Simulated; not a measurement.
## CdCuO5 (Cmmm) at 3 levels of theory

One geometry, relaxed with PBE; plane waves with PAW potentials, scalar-relativistic. Collinear spin, ending at 1.8 μB a primitive cell. +U rows take U_eff Cu 4.00 eV on the d shells. Gaps are the least over mesh and band path; pressure is positive in compression.

```xyz
7
Lattice="1.9353 -6.4985 0.0000 1.9353 6.4985 0.0000 0.0000 0.0000 5.8474" Properties=species:S:1:pos:R:3 pbc="T T T"
Cd    1.9353    0.0000    0.0000
Cu    0.0000    0.0000    2.9237
O     1.2805   -1.4689    2.9237
O     2.5901    1.4689    2.9237
O     2.5901   -1.4689    2.9237
O     1.2805    1.4689    2.9237
O     0.0000    0.0000    0.0000
```

```csv
level,cutoff (eV),k mesh,gap (eV),pressure (GPa),largest moment (μB)
PBE,420,8×8×6,0,0.0,0.24
```

Question: What comes out on the same cell with r2SCAN, PBE+U?

Answer:
```
 level  cutoff (eV)  k mesh  gap (eV)  pressure (GPa)  largest moment (μB)
r2SCAN          500   8×8×6         0            -2.2                 0.27
 PBE+U          420   8×8×6         0             0.7                 0.25
```

The state reached may not be the lowest one. The cell holds layers, chains or molecules and no dispersion correction was added, so their binding is poorly described.

The cell was found from a structure generator's guess, not taken from experiment.

Time and hardware: 5 of the runs behind this (inputs of 7 atoms; 1 unconverged or failed) lasted 2.2 to 8.9 min of wall time each (median 3.4 min), on one thread of Intel Xeon 6975P-C (Granite Rapids). For example: PBE+U single point, 3.4 min; PBE cell relaxation, 8.9 min. The times give a sense of scale, and aren't a controlled comparison. The hosts were shared, so the times are rough. The program was a development build.
